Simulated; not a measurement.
# CdP4: the cost of one run

Computed with an electronic-structure code (DFT PBE, scalar-relativistic, plane waves, PAW, unless a step's input says otherwise).

### 1 The system as given

It takes space group Im-3m (No. 229, cubic). The conventional cell has a = 5.970 Å, b = 5.970 Å, c = 5.970 Å, α = 90.00°, β = 90.00°, γ = 90.00°. Around Cd (site symmetry m-3m) lie 8 P at 2.58 Å. Around P (site symmetry -3m) lie 2 Cd at 2.58 Å.

Structure file:

```cif
data_structure
_symmetry_space_group_name_H-M 'Im-3m'
_symmetry_Int_Tables_number 229
_cell_length_a 5.9696
_cell_length_b 5.9696
_cell_length_c 5.9696
_cell_angle_alpha 90.000
_cell_angle_beta 90.000
_cell_angle_gamma 90.000
_cell_volume 212.74
loop_
_atom_site_label
_atom_site_type_symbol
_atom_site_symmetry_multiplicity
_atom_site_Wyckoff_symbol
_atom_site_fract_x
_atom_site_fract_y
_atom_site_fract_z
_atom_site_occupancy
Cd1 Cd 2 a 0.00000 0.00000 0.00000 1
P1 P 8 c 0.25000 0.25000 0.75000 1
```

Recipe of the guess: species swapped into a database cell of CrGa4 (Im-3m, No. 229), with Cd on the Cr sites and P on the Ga sites. Its size is a rough estimate.

### 2 Probe: one point on a coarse mesh

Input file input.yaml:

```yaml
crystal:
  lattice:
    - [-2.9848108, 2.9848108, 2.9848108]
    - [2.9848108, -2.9848108, 2.9848108]
    - [2.9848108, 2.9848108, -2.9848108]
  atoms:
    - { symbol: Cd, position: [0.0, 0.0, 0.0] }
    - { symbol: P, position: [0.0, 0.0, 0.5] }
    - { symbol: P, position: [0.0, 0.5, 0.0] }
    - { symbol: P, position: [0.5, 0.0, 0.0] }
    - { symbol: P, position: [0.5, 0.5, 0.5] }
basis:
  ecutwfc: 420
kpoints:
  mp_grid: { grid: [4, 4, 4] }
hamiltonian:
  xc: pbe
scf:
  occupations: { method: gaussian, width: 0.1 }
  lower_state_search: "off"
output:
  forces: true
  stress: true
  eigenvalues: true
```

The run is started by

```console
> dft run input.yaml --threads 1 --pin off --max-ram 2560MiB --backend cpu --events-out ev --progress --plain --runs-dir out
```

Q: Estimate wall time and peak memory on 1 thread of Arm Neoverse V1, shared host.

About 2.2 s, with a peak of 0.32 GiB.
